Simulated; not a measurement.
V2Te6Mo (P-6m2) at 2 levels of theory

One geometry, relaxed with PBE; plane waves with PAW potentials, scalar-relativistic. Collinear spin, ending at 0.0 μB a primitive cell. Gaps are the least over mesh and band path; pressure is positive in compression.

```
V Te Mo
1.0
     3.58636    0.00000    0.00000
    -1.79318    3.10588    0.00000
     0.00000    0.00000   25.37175
V Te Mo
2 6 1
Direct
  0.00000 0.00000 0.83424
  0.00000 0.00000 0.16576
  0.33333 0.66667 0.09654
  0.33333 0.66667 0.42921
  0.33333 0.66667 0.76502
  0.33333 0.66667 0.90346
  0.33333 0.66667 0.23498
  0.33333 0.66667 0.57079
  0.00000 0.00000 0.50000
```

| level | cutoff (eV) | k mesh | gap (eV) | pressure (GPa) | largest moment (μB) |
| --- | --- | --- | --- | --- | --- |
| PBE | 420 | 12×12×2 | 0.08 | 0.0 | 1.01 |

Task: What comes out on the same cell with LDA?

Result:
| level | cutoff (eV) | k mesh | gap (eV) | pressure (GPa) | largest moment (μB) |
| --- | --- | --- | --- | --- | --- |
| LDA | 420 | 12×12×2 | 0 | -4.3 | 0.94 |

Spin-orbit coupling matters for the bands of heavy elements and is left out. The cell holds layers, chains or molecules and no dispersion correction was added, so their binding is poorly described. The smearing is narrow for a metal on this mesh.

The cell was found from a structure generator's guess, not taken from experiment.

Cost: 3 of the runs behind this (inputs of 9 atoms) took 5.9 to 8.2 min of wall time each, on 4 threads of Intel Xeon at 2.5 GHz (Skylake/Cascade Lake). Among them: LDA single point, 7.9 min; PBE cell relaxation, 8.2 min. This isn't a like-for-like benchmark. The hosts were shared with other jobs. The program was a development build.
